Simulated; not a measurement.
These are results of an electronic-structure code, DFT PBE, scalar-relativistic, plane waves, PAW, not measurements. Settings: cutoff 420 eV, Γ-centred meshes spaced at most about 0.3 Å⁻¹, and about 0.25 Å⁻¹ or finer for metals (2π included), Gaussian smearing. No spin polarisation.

These are static total energies at zero pressure.

Compare these two cells of Sn₂As, each relaxed at this level.

A.

```yaml
crystal:
  lattice:
    - [7.05276, 0.00000, 0.00000]
    - [-3.52638, 6.10787, 0.00000]
    - [0.00000, 0.00000, 6.17151]
  atoms:
    - { symbol: Sn, position: [0.37350, 0.00000, 0.19748] }
    - { symbol: Sn, position: [0.00000, 0.37350, 0.19748] }
    - { symbol: Sn, position: [0.62650, 0.62650, 0.19748] }
    - { symbol: Sn, position: [0.00000, 0.62650, 0.80252] }
    - { symbol: Sn, position: [0.62650, 0.00000, 0.80252] }
    - { symbol: Sn, position: [0.37350, 0.37350, 0.80252] }
    - { symbol: As, position: [0.33333, 0.66667, 0.50000] }
    - { symbol: As, position: [0.66667, 0.33333, 0.50000] }
    - { symbol: As, position: [0.00000, 0.00000, 0.00000] }
```

B.

```yaml
crystal:
  lattice:
    - [4.53581, -3.17818, 0.00000]
    - [4.53581, 3.17818, 0.00000]
    - [0.00000, 0.00000, 5.50276]
  atoms:
    - { symbol: Sn, position: [0.06554, 0.29738, 0.75000] }
    - { symbol: Sn, position: [0.70263, 0.93446, 0.75000] }
    - { symbol: Sn, position: [0.93446, 0.70263, 0.25000] }
    - { symbol: Sn, position: [0.29738, 0.06554, 0.25000] }
    - { symbol: As, position: [0.49889, 0.50111, 0.75000] }
    - { symbol: As, position: [0.50111, 0.49889, 0.25000] }
```

Question: Which form is favoured at zero pressure, and by what margin per atom?

Answer: A is lower, by 8 meV/atom. A has space group P-31m (No. 162), 29.5 Å³/atom and no gap on its mesh; B has space group Cmcm (No. 63), 26.4 Å³/atom and no gap. Counting As atoms around Sn (those within 1.25 times the shortest such distance or 1.15 times the sum of covalent radii, 1.27 where that leaves under three), A has Sn 3 and B has Sn 2. The lower one is the more open, so pressure narrows the difference. Even the lower one lies +0.11 eV/atom against the reference forms of the elements (uncorrected), so neither is stable at this level. In A, around Sn lie 3 As at 2.90 Å and 1 Sn at 3.02 Å; As on a site of symmetry 32 is surrounded by 6 Sn at 2.90 Å; around As on a site of symmetry -3m lie 6 Sn at 2.90 Å. In B, Sn is surrounded by 2 As at 2.95–2.98 Å and 7 Sn at 3.12–3.47 Å; around As lie 2 As at 2.75 Å and 4 Sn at 2.95–2.98 Å. Both come from invented guesses. The lowest form computed isn't among them: it has the anti-cadmium iodide type, space group P-3m1 (No. 164), 26.7 Å³/atom and lies 112 meV/atom below the best shown.

The k mesh leaves some 4 meV/atom of noise in the energy of each metallic cell. In P-31m an odd number of electrons in the primitive cell allows no gap without spin; a larger cell or a magnetic state could open one. Cells relaxed within their symmetry can be saddle points. Some types were kept out of the candidates beforehand, so the set may lack a known form.
